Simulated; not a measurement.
Theory: DFT PBE, scalar-relativistic, plane waves, PAW. Cutoff 420 eV, Γ-centred meshes of about 0.25 Å⁻¹ or finer for metals and 0.3 Å⁻¹ for insulators (2π included), Gaussian smearing. Collinear spin where magnetic atoms keep a moment.

Structures of Cu₄Bi₂S, relaxed with PBE:

A. (no moments)

```cif
data_structure
_symmetry_space_group_name_H-M 'F-43m'
_symmetry_Int_Tables_number 216
_cell_length_a 8.3296
_cell_length_b 8.3296
_cell_length_c 8.3296
_cell_angle_alpha 90.000
_cell_angle_beta 90.000
_cell_angle_gamma 90.000
_cell_volume 577.93
loop_
_atom_site_label
_atom_site_type_symbol
_atom_site_symmetry_multiplicity
_atom_site_Wyckoff_symbol
_atom_site_fract_x
_atom_site_fract_y
_atom_site_fract_z
_atom_site_occupancy
Cu1 Cu 16 e 0.39850 0.39850 0.10150 1
Bi1 Bi 4 d 0.25000 0.25000 0.75000 1
Bi2 Bi 4 b 0.50000 0.00000 0.00000 1
S1 S 4 c 0.25000 0.25000 0.25000 1
```

B. (no moments)

```cif
data_structure
_symmetry_space_group_name_H-M 'P6/mmm'
_symmetry_Int_Tables_number 191
_cell_length_a 4.1766
_cell_length_b 4.1766
_cell_length_c 10.4653
_cell_angle_alpha 90.000
_cell_angle_beta 90.000
_cell_angle_gamma 120.000
_cell_volume 158.10
loop_
_atom_site_label
_atom_site_type_symbol
_atom_site_symmetry_multiplicity
_atom_site_Wyckoff_symbol
_atom_site_fract_x
_atom_site_fract_y
_atom_site_fract_z
_atom_site_occupancy
Cu1 Cu 2 c 0.33333 0.66667 0.00000 1
Cu2 Cu 2 d 0.33333 0.66667 0.50000 1
Bi1 Bi 2 e 0.00000 0.00000 0.65428 1
S1 S 1 a 0.00000 0.00000 0.00000 1
```

C. (no moments)

```cif
data_structure
_symmetry_space_group_name_H-M 'P-3m1'
_symmetry_Int_Tables_number 164
_cell_length_a 4.1186
_cell_length_b 4.1186
_cell_length_c 9.1369
_cell_angle_alpha 90.000
_cell_angle_beta 90.000
_cell_angle_gamma 120.000
_cell_volume 134.22
loop_
_atom_site_label
_atom_site_type_symbol
_atom_site_symmetry_multiplicity
_atom_site_Wyckoff_symbol
_atom_site_fract_x
_atom_site_fract_y
_atom_site_fract_z
_atom_site_occupancy
Cu1 Cu 2 d 0.33333 0.66667 0.95792 1
Cu2 Cu 2 c 0.00000 0.00000 0.12961 1
Bi1 Bi 2 d 0.33333 0.66667 0.28795 1
S1 S 1 b 0.00000 0.00000 0.50000 1
```

With PBE the energies per atom relative to A are: B −41 meV, C −62 meV.

Problem. Does r2SCAN, as single points on these cells at 500 eV, keep the order?

Solution. The order changes from C < B < A to B < C < A.

```tsv
cell	group	coarse PBE screen (meV/atom, to 10)	PBE, fine mesh (meV/atom)	r2SCAN at the PBE cell (meV/atom)	r2SCAN pressure (GPa)	gap PBE (eV)	gap r2SCAN (eV)
A	F-43m	0	0	0	-1.9	0.00	0.00
B	P6/mmm	-80	-41	-68	-2.3	0.00	0.00
C	P-3m1	-60	-62	-57	-2.8	0.00	0.00
```

Energies count from A, gaps are read on the mesh, and pressure is positive in compression.

Even the lowest cell shown lies +0.10 eV/atom against the elements' standard structures at this level. The k mesh leaves some 4 meV/atom of noise in the energy of each metallic cell. Spin–orbit coupling, which can matter for Bi, is left out. No Hubbard U is applied to the 3d shell of Cu. Trial moments fell under 0.15 μB along the way in F-43m, P6/mmm and P-3m1; another start might hold them. C has imaginary phonons (to 46i cm⁻¹ on its k mesh, which matters in a metal), so it may be a saddle point. A kick in its own cell came back all the same. Other cells relaxed within their symmetry can be saddle points.

Wall time of the runs, where recorded: r2SCAN single point (3 runs, 7 atoms), 33 to 76 s each on one thread; PBE cell relaxation (6 runs, 7 atoms), 55 s to 4.3 min each on one thread; PBE phonon run, 23 min on 3 threads. They ran on Arm Neoverse V1. Launch command of the longest: `dft run input.yaml --threads 3 --pin off --max-ram 7680MiB --backend cpu --events-out ev --progress --plain --runs-dir out`. Each time covers all that its run computed. The hosts were shared with other jobs. The program was a development build.
